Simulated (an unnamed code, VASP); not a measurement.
# NiO in VASP and in the unnamed code

```xyz
2
Lattice="1.4506 0.8375 2.3689 -1.4506 0.8375 2.3689 0.0000 -1.6751 2.3689" Properties=species:S:1:pos:R:3 pbc="T T T"
Ni    1.4506    0.8375    2.3689
O     0.0000    0.0000    3.5533
```

Alike in both runs: functional PBE; k mesh 14 × 14 × 14; occupations gaussian, width 0.05 eV; no spin polarisation.

The unnamed code relaxed the structure, and its values are those at the end. VASP's run is a single point on that final structure, the one shown.

|  | VASP | unnamed code |
| --- | --- | --- |
| version | VASP 6.6.1 | unnamed code |
| potentials or method | VASP PAW PBE potentials, release 64 (Ni, O) | scalar-relativistic, plane waves, PAW |
| plane-wave cutoff (eV) | 520 | 420 |
| valence electrons in the cell | 16 | 24 |

VASP gave:

```
gap on the k mesh at the Fermi level (eV) : none
pressure (GPa)                            : 9.4
```

Question: What did the unnamed code give for the same quantities?

Answer: gap on the k mesh at the Fermi level (eV): none; pressure (GPa): 9.2.

A gap of «none» marks a metal or a gap that the smearing closes. With one functional, cell and mesh, what is left measures potentials, basis and numerics. The two sets of potentials don't hold the same shells in valence. The unnamed code warned: «near_symmetry_operations_not_taken».

Caveats: the run has no spin polarisation; semilocal functionals often make such compounds metallic where correlation or magnetic order opens a gap, which also shifts bond lengths. Spin polarisation is off, so any magnetic state and its effect on volume and gap are missing.

How long it took:

|  | VASP | unnamed code |
| --- | --- | --- |
| wall time | not given | 6.8 s |
| run on | 1 core | 1 thread |
| processor | AMD EPYC 7R43 (Zen 3) | Intel Xeon Platinum 8488C (Sapphire Rapids) |
| launch command | `mpirun -np 1 vasp_std > vasp.out` | `dft run input.yaml --threads 1 --pin off --max-ram 2560MiB --backend cpu --events-out ev --progress --plain --runs-dir out` |

Each time is that of a single run on a shared host, so it is rough. The unnamed code's time covers its whole relaxation, of 2 steps. The unnamed code was a development build. These times show the scale of the cost.
